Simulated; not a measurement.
Theory: DFT PBE, scalar-relativistic, plane waves, PAW. All cells share a 420 eV cutoff and Γ-centred k meshes spaced at most about 0.3 Å⁻¹ (about 0.25 or finer for metals, 2π included). No spin polarisation.

Temperature and zero-point effects are left out.

Compare these two cells of Ti3Sb4, each relaxed at this level.

A.

```yaml
crystal:
  lattice:
    - [-3.39986, 3.39986, 3.39986]
    - [3.39986, -3.39986, 3.39986]
    - [3.39986, 3.39986, -3.39986]
  atoms:
    - { symbol: Ti, position: [0.00000, 0.50000, 0.50000] }
    - { symbol: Ti, position: [0.50000, 0.00000, 0.50000] }
    - { symbol: Ti, position: [0.50000, 0.50000, 0.00000] }
    - { symbol: Sb, position: [0.50000, 0.50000, 0.50000] }
    - { symbol: Sb, position: [0.00000, 0.00000, 0.50000] }
    - { symbol: Sb, position: [0.00000, 0.50000, 0.00000] }
    - { symbol: Sb, position: [0.50000, 0.00000, 0.00000] }
```

B.

```yaml
crystal:
  lattice:
    - [5.54193, 0.00000, 0.00000]
    - [0.00000, 5.54193, 0.00000]
    - [0.00000, 0.00000, 5.54193]
  atoms:
    - { symbol: Ti, position: [0.00000, 0.50000, 0.50000] }
    - { symbol: Ti, position: [0.50000, 0.00000, 0.50000] }
    - { symbol: Ti, position: [0.50000, 0.50000, 0.00000] }
    - { symbol: Sb, position: [0.50000, 0.00000, 0.00000] }
    - { symbol: Sb, position: [0.00000, 0.50000, 0.00000] }
    - { symbol: Sb, position: [0.00000, 0.00000, 0.50000] }
    - { symbol: Sb, position: [0.50000, 0.50000, 0.50000] }
```

Task: Which is lower in energy, and by how much?

Result: B is lower, by 131 meV/atom. A has space group Im-3m (No. 229), 22.5 Å³/atom and no gap on its mesh; B has space group Pm-3m (No. 221), 24.3 Å³/atom and no gap. Counting Sb atoms around Ti (those within 1.25 times the shortest such distance or 1.15 times the sum of covalent radii), A has Ti 8 and B has Ti 6. The lower one is the more open, so pressure narrows the difference. Both come from invented guesses.

These runs have no spin–orbit coupling, which can matter for Sb. Cells relaxed within their symmetry can be saddle points.
